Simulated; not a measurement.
## Two states of MnTlF4

```yaml
crystal:
  lattice:
    - [3.62785, 3.62785, 0.00000]
    - [0.00000, 3.62785, 6.40149]
    - [3.62785, 0.00000, 6.40149]
  atoms:
    - { symbol: Tl, position: [0.00000, 0.00000, 0.00000] }
    - { symbol: Tl, position: [0.50000, 0.50000, 0.50000] }
    - { symbol: Mn, position: [0.25000, 0.25000, 0.25000] }
    - { symbol: Mn, position: [0.75000, 0.75000, 0.75000] }
    - { symbol: F, position: [0.00000, 0.00000, 0.50000] }
    - { symbol: F, position: [0.50000, 0.50000, 0.00000] }
    - { symbol: F, position: [0.00000, 0.50000, 0.00000] }
    - { symbol: F, position: [0.50000, 0.00000, 0.50000] }
    - { symbol: F, position: [0.39250, 0.10750, 0.10750] }
    - { symbol: F, position: [0.89250, 0.60750, 0.60750] }
    - { symbol: F, position: [0.10750, 0.39250, 0.39250] }
    - { symbol: F, position: [0.60750, 0.89250, 0.89250] }
```

Single point with r2SCAN, with U = 2.28 eV and J = 0.95 eV on Mn d (all-electron-ortho-atomic projectors). Cutoff 500 eV, PAW datasets, 4×4×4 Γ-centred k mesh, cold filling (width 0.1278 eV).

State A: Mn3 up, Mn4 up (collinear spin). State B: Mn3 up, Mn4 down (collinear spin).

Problem. Which state is lower, and how do they differ?

Solution. State A is lower by 23.9 meV an atom at zero smearing.

```
state  free energy (meV/atom)  largest moment in a small sphere (μB)  net moment (μB/cell)           gap on mesh (eV)  pressure (GPa)  largest force (eV/Å)
    A                     0.0                                   3.25                  8.00  0.02 (under the smearing)            16.2                  1.37
    B                    23.9                                   3.08                  0.00                       0.57            16.4                  0.64
```

Origin: a known structure type with other elements, at an estimated volume, so it need not be a known compound. Caveats: another magnetic order, which this cell may not hold, can open a gap; the k mesh is coarse if the cell is a metal; atoms or cell far from equilibrium; no spin-orbit coupling, which can shift this gap by tenths of an eV.

Cost: of two timed runs behind this (inputs of 12 atoms), the shorter needed 74 s of wall time and the longer 88 s, on 2 threads (processor not recorded). The program was a development build.
